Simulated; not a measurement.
**Two states of NaCoF2**

```yaml
crystal:
  lattice:
    - [1.54195, 0.89024, 5.61692]
    - [-1.54195, 2.67073, 0.00000]
    - [1.54195, 4.45121, -5.61692]
  atoms:
    - { symbol: Co, position: [0.00000, 0.50000, 0.50000] }
    - { symbol: Co, position: [0.50000, 0.50000, 0.00000] }
    - { symbol: Na, position: [0.00000, 0.00000, 0.00000] }
    - { symbol: Na, position: [0.50000, 0.00000, 0.50000] }
    - { symbol: F, position: [0.47000, 0.23500, 0.76500] }
    - { symbol: F, position: [0.97000, 0.23500, 0.26500] }
    - { symbol: F, position: [0.03000, 0.76500, 0.73500] }
    - { symbol: F, position: [0.53000, 0.76500, 0.23500] }
```

Single point with PBEsol, with U_eff = 1.59 eV on Co d, V = 0.92 eV between Co d and F p within 2.544 Å (all-electron-ortho-atomic projectors). Cutoff 420 eV, PAW datasets, 4×8×4 Γ-centred k mesh, fermi-dirac filling (width 0.1 eV). The cell carries a charge of -2 e on a uniform background.

State A: Co1 up, Co2 down (collinear spin). State B: Co1 up, Co2 up (collinear spin).

Task: Which state is lower, and how do they differ?

Result: State B is lower by 3.8 meV an atom at zero smearing; in free energy at this smearing B lies -3.1 meV an atom from A. So small a gap isn't resolved on this mesh where a state is a metal.

```tsv
state	free energy (meV/atom)	largest moment in a small sphere (μB)	net moment (μB/cell)	gap on mesh (eV)	pressure (GPa)	largest force (eV/Å)
A	3.1	1.76	0.00	metal	n/a	0.80
B	0.0	1.75	3.73	metal	n/a	0.79
```

Origin: a known structure type with other elements, at an estimated volume, so it need not be a known compound. Caveats: another magnetic order, which this cell may not hold, can open a gap; the k mesh is coarse if the cell is a metal; charged cell with a uniform background.

Of two timed runs behind this (inputs of 8 atoms), the shorter took 72 s of wall time and the longer 77 s, on one thread (processor not recorded). The program was a development build.
